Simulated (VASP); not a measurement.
## Si13Ni2 (an interface model): single point with PBEsol

Crystal: Si13Ni2 (an interface model).

```
Si Ni
1.0
     3.84030    0.00000    0.00000
    -1.92015    3.32579    0.00000
     0.00000    0.00000   40.40041
Si Ni
26 4
Cartesian
  0.0000 2.2172 0.0373
  1.9201 1.1086 0.9404
  1.9201 1.1086 3.3153
  0.0000 0.0000 4.0894
  0.0000 0.0000 6.4412
  0.0000 2.2172 7.2251
  0.0000 2.2172 9.5780
  1.9201 1.1086 10.3622
  1.9201 1.1086 12.7147
  0.0000 0.0000 13.4990
  0.0000 0.0000 15.8515
  0.0000 2.2172 16.6356
  0.0000 2.2172 18.9886
  1.9201 1.1086 19.7725
  1.9201 1.1086 22.1242
  0.0000 0.0000 22.8984
  0.0000 0.0000 25.2733
  0.0000 2.2172 26.1763
  0.0000 0.0000 27.9536
  1.9201 1.1086 29.4260
  0.0000 2.2172 30.9606
  0.0000 0.0000 32.5326
  1.9201 1.1086 34.0815
  0.0000 2.2172 35.6535
  0.0000 0.0000 37.1881
  1.9201 1.1086 38.6605
  0.0000 2.2172 28.5880
  1.9201 1.1086 31.7391
  0.0000 0.0000 34.8750
  0.0000 2.2172 38.0261
```

The cell was built by a generator and needn't be a form met in nature.

```
Program             : VASP 6.6.1
Task                : single point
Functional          : PBEsol
Potentials or basis : VASP PAW PBE potentials, release 64 (Si, Ni)
Cutoff              : 520 eV
k mesh              : 8 × 8 × 1
Occupations         : gaussian, width 0.05 eV
Spin                : no spin polarisation
```

| Quantity | Value |
| --- | --- |
| Pressure | -0.8 GPa |
| Largest force | 0.020 eV/Å |
| Band gap on the k mesh | none (metal or under the smearing width) |

Forces in eV/Å, atoms in the order of the input:
```
Si   0.000  0.000 -0.014
Si   0.000  0.000  0.016
Si   0.000  0.000  0.000
Si   0.000  0.000  0.003
Si   0.000  0.000 -0.003
Si   0.000  0.000 -0.001
Si   0.000  0.000 -0.001
Si   0.000  0.000  0.003
Si   0.000  0.000  0.002
Si   0.000  0.000 -0.002
Si   0.000  0.000 -0.003
Si   0.000  0.000  0.001
Si   0.000  0.000  0.001
Si   0.000  0.000  0.003
Si   0.000  0.000 -0.003
Si   0.000  0.000  0.000
Si   0.000  0.000 -0.016
Si   0.000  0.000  0.014
Si   0.000  0.000  0.006
Si   0.000  0.000 -0.004
Si   0.000  0.000  0.010
Si   0.000  0.000  0.020
Si   0.000  0.000 -0.020
Si   0.000  0.000 -0.010
Si   0.000  0.000  0.004
Si   0.000  0.000 -0.006
Ni   0.000  0.000 -0.008
Ni   0.000  0.000 -0.002
Ni   0.000  0.000  0.002
Ni   0.000  0.000  0.008
```

Stress tensor (GPa, compression positive):
```
-1.18  0.00  0.00
 0.00 -1.18  0.00
 0.00  0.00  0.10
```

Levels at points of the mesh, in eV from the Fermi level:
| k point | band 71 | band 72 | band 73 | band 74 | band 75 | band 76 |
| --- | --- | --- | --- | --- | --- | --- |
| (0.00, 0.00, 0.00) | 0.70 | 0.70 | 0.87 | 1.34 | 1.37 | 1.43 |
| (0.50, 0.00, 0.00) | -1.41 | -0.64 | -0.64 | -0.22 | 0.11 | 0.44 |

Run time: 14 min on 1 thread of Intel(R) Xeon(R) 6975P-C (Granite Rapids) (shared host), peak memory 0.75 GiB.

Caveat: the PAW data sets were made with another functional, which shifts forces and pressure a little. Spin polarisation is off, so any magnetic state and its effect on volume and gap are missing.
